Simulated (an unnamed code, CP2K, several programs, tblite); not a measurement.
Energy against volume for an ordered 4-atom cell of Na2IBr on the rocksalt lattice (R-3m), at fixed shape and fractional coordinates, computed by several methods (PBE and r2SCAN, where shown, with plane waves in the unnamed code); the cell shown is that of r2SCAN. With free coordinates or axes held, a curve is too stiff, and on another method's shape its minimum isn't the method's own volume. It is trigonal, R-3m (No. 166); conventional cell a = 4.392 Å, c = 21.491 Å, 29.92 Å³ an atom. Around Br lie 6 Na at 3.03 Å; around I lie 6 Na at 3.18 Å; around Na lie 3 Br at 3.03 Å and 3 I at 3.18 Å. No spin polarisation and no zero-point or thermal motion; the cell was built from a prototype and may be hypothetical. Energies count from each curve's lowest point; fits are third-order Birch-Murnaghan.

```
CELL_PARAMETERS angstrom
2.19624 1.26800 7.16364
-2.19624 1.26800 7.16364
0.00000 -2.53600 7.16364
ATOMIC_POSITIONS crystal
Br 0.00000 0.00000 0.00000
I 0.50000 0.50000 0.50000
Na 0.25626 0.25626 0.25626
Na 0.74374 0.74374 0.74374
```

PBE/DZVP (CP2K), on the shape of the cell shown:
```csv
V (Å³/atom),E (meV/atom)
26.333,67.61
28.129,27.58
29.924,3.99
31.720,0.00
33.515,6.83
```
The points scatter about a smooth fit, a numerical artefact, so no fit is quoted.

Q: r2SCAN, on the shape of its own relaxed cell, gives

| V (Å³/atom) | E (meV/atom) |
| --- | --- |
| 28.129 | 7.60 |
| 29.027 | 1.84 |
| 29.924 | 0.00 |
| 30.822 | 1.45 |
| 31.720 | 5.68 |

What equilibrium volume and bulk modulus follow?

A: V₀ = 29.95 Å³ an atom and B₀ = 19 GPa.

PBE, on the shape of its own relaxed cell:
```csv
V (Å³/atom),E (meV/atom)
29.169,7.07
30.100,1.75
31.031,0.00
31.962,1.25
32.893,5.04
```
V₀ = 31.08 Å³ an atom and B₀ = 17 GPa.

GFN2-xTB (tblite), on the shape of the cell shown, as a cluster of 108 atoms at the zone centre:
```
V (Å³/atom)  E (meV/atom)
     26.333        139.04
     28.129         78.03
     29.924         37.72
     31.720         12.86
     33.515          0.00
```
The lowest point is an end point, so the minimum isn't bracketed.

Q: GFN1-xTB (tblite), on the shape of the cell shown, as a cluster of 108 atoms at the zone centre, gives
```tsv
V (Å³/atom)	E (meV/atom)
26.333	43.76
28.129	11.53
29.924	0.00
31.720	3.27
33.515	17.40
```
What equilibrium volume and bulk modulus follow?

A: V₀ = 30.34 Å³ an atom and B₀ = 21 GPa.

Wall times, where recorded: r2SCAN single point in the unnamed code (5 runs, 4 atoms), 5.5 to 6.1 s each on 2 threads; PBE single point in the unnamed code (5 runs, 4 atoms), 6.3 to 8.8 s each on 2 threads. They ran on Arm Neoverse V2. The hosts were shared, and the unnamed code was a development build.
